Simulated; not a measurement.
Al4As3N, ordered on the zincblende lattice (R3m) with 8 atoms a cell, relaxed with r2SCAN. The symmetry is R3m (No. 160, trigonal); conventional cell a = 3.803 Å, c = 37.398 Å, 19.51 Å³ an atom. N has 4 Al at 1.88–2.25 Å; As has 4 Al at 2.38–2.42 Å; As has 4 Al at 2.38–2.44 Å; As has 4 Al at 2.40–2.44 Å; Al has 3 N at 2.25 Å and 1 As at 2.42 Å; Al has 4 As at 2.38–2.44 Å; Al has 1 N at 1.88 Å and 3 As at 2.40 Å.

```cif
data_structure
_symmetry_space_group_name_H-M 'P 1'
_symmetry_Int_Tables_number 1
_cell_length_a 12.6580
_cell_length_b 12.6580
_cell_length_c 12.6580
_cell_angle_alpha 17.278
_cell_angle_beta 17.278
_cell_angle_gamma 17.278
_cell_volume 156.12
loop_
_atom_site_label
_atom_site_type_symbol
_atom_site_fract_x
_atom_site_fract_y
_atom_site_fract_z
_atom_site_occupancy
N1 N 0.99875 0.99875 0.99875 1
As1 As 0.74312 0.74312 0.74312 1
As2 As 0.49962 0.49962 0.49962 1
As3 As 0.25621 0.25621 0.25621 1
Al1 Al 0.67830 0.67830 0.67830 1
Al2 Al 0.43443 0.43443 0.43443 1
Al3 Al 0.19109 0.19109 0.19109 1
Al4 Al 0.94848 0.94848 0.94848 1
```

The questions ask for values computed with an electronic-structure code on this geometry. No magnetic order and no zero-point or thermal motion; the cell was built from a prototype and may be hypothetical.

(1) Is there a gap with r2SCAN, and of what kind?

(2) How does the gap change from r2SCAN to PBE (8×8×8)?

(3) How does the gap change from r2SCAN to PBE+SOC (8×8×8)?

(4) What does HSE06 give for the gap (4×4×4 mesh)?

(5) Roughly how does the cost of the PBE+SOC run (8×8×8) compare with r2SCAN's (8×8×8)?

## Answers

(1) With r2SCAN the gap is 0.09 eV and direct, at Γ.

(2) With PBE the bands overlap by 0.01 eV (counted from 1, band 31 peaks at Γ and band 32 bottoms out at Γ–T (0.30 of the way from Γ)): no gap.

(3) PBE+SOC gives an indirect gap of 0.01 eV, from Γ–T (0.50 of the way from Γ) to Γ–T (0.30 of the way from Γ); the least direct gap is 0.11 eV at Γ–T (0.30 of the way from Γ). (With 0.02 eV of smearing so small a gap leaves both edges partly filled, and it could close between the points sampled.) Spin-orbit coupling itself accounts for +0.02 eV. The gap differs by -0.08 eV from r2SCAN's.

(4) With HSE06 the gap is 0.37 eV and direct, at Γ. The gap differs by +0.28 eV from r2SCAN's.

(5) About 4 times as much (6 core-minutes against 110 core-seconds, on 4 threads of Arm Neoverse V2, with other jobs on the host).

Only the levels marked +SOC include spin-orbit coupling.

Gaps under 0.1 eV (PBE+SOC, r2SCAN) can't be told from a closed one: the bands may be in normal order or already inverted, which a gap's size doesn't show.
